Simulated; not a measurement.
# A strain series on BP (wurtzite): xy shear, engineering strain (angle)

BP in the wurtzite structure, relaxed with r2SCAN in a plane-wave code, then strained (xy shear, engineering strain (angle); angles, axes as in the cell below) with the atoms relaxed again within the symmetry that is left. Space group P6_3mc (No. 186), hexagonal; conventional cell a = 3.191 Å, c = 5.295 Å, 11.67 Å³ an atom. B has 4 P at 1.96–1.98 Å; P has 4 B at 1.96–1.98 Å. Values at 0 K without nuclear motion; spin polarisation is off, and the phase may be a hypothetical one.

```
CELL_PARAMETERS angstrom
3.19081 0.00000 0.00000
-1.59541 2.76333 0.00000
0.00000 0.00000 5.29537
ATOMIC_POSITIONS crystal
B 0.33333 0.66667 0.00043
B 0.66667 0.33333 0.50043
P 0.33333 0.66667 0.37457
P 0.66667 0.33333 0.87457
```

Gaps are the least over each mesh (PBE 12×12×6, r2SCAN 12×12×6, HSE06 6×6×4 when unstrained) and the special points, which keep their unstrained names; stress is the change from the unstrained cell, compression positive.

| strain (%) | gap, PBE (eV) | gap, r2SCAN (eV) | gap, HSE06 (eV) | edges, HSE06 | xy stress, r2SCAN (GPa) | energy rise, r2SCAN (meV/atom) |
| --- | --- | --- | --- | --- | --- | --- |
| -2.0 | 0.899 | 1.062 | 1.605 | Γ → M | +3.70 | 2.7 |
| 0.0 | 1.038 | 1.192 | 1.701 | Γ → K | 0.00 | 0.0 |
| +0.5 | 1.016 | 1.169 | 1.679 | Γ → K | -0.93 | 0.2 |
| +3.96 | 0.618 | 0.765 | 1.313 | Γ → M | -7.33 | 10.6 |
| +4.6 | 0.527 | 0.669 | 1.218 | Γ → M | -8.51 | 14.3 |

With HSE06 the edges change from Γ → M (indirect) to Γ → K (indirect) between -2.0 and 0.0 %. With HSE06 the edges change from Γ → K (indirect) to Γ → M (indirect) between +0.5 and +3.96 %. With r2SCAN the edges change from Γ → M (indirect) to Γ → K (indirect) between -2.0 and 0.0 %. With r2SCAN the edges change from Γ → K (indirect) to Γ → M (indirect) between +0.5 and +3.96 %. With PBE the edges change from Γ → M (indirect) to Γ → K (indirect) between -2.0 and 0.0 %. With PBE the edges change from Γ → K (indirect) to Γ → M (indirect) between +0.5 and +3.96 %.

The meshes of the hybrids are coarse, so their gaps aren't converged to the digits shown.

Wall time of the runs with 4 atoms in the input: PBE single point (5 runs), 6.2 to 28 s each; r2SCAN single point (5 runs), 14 to 52 s each; HSE06 single point (5 runs), 36 s to 4.4 min each. They ran on 2 to 4 threads (processor not recorded). Launch command of the longest: `dft run input.yaml --threads 2 --pin off --max-ram 2211MiB --backend cpu --events-out ev --progress --plain --runs-dir out`. This isn't a like-for-like benchmark. The program was a development build.
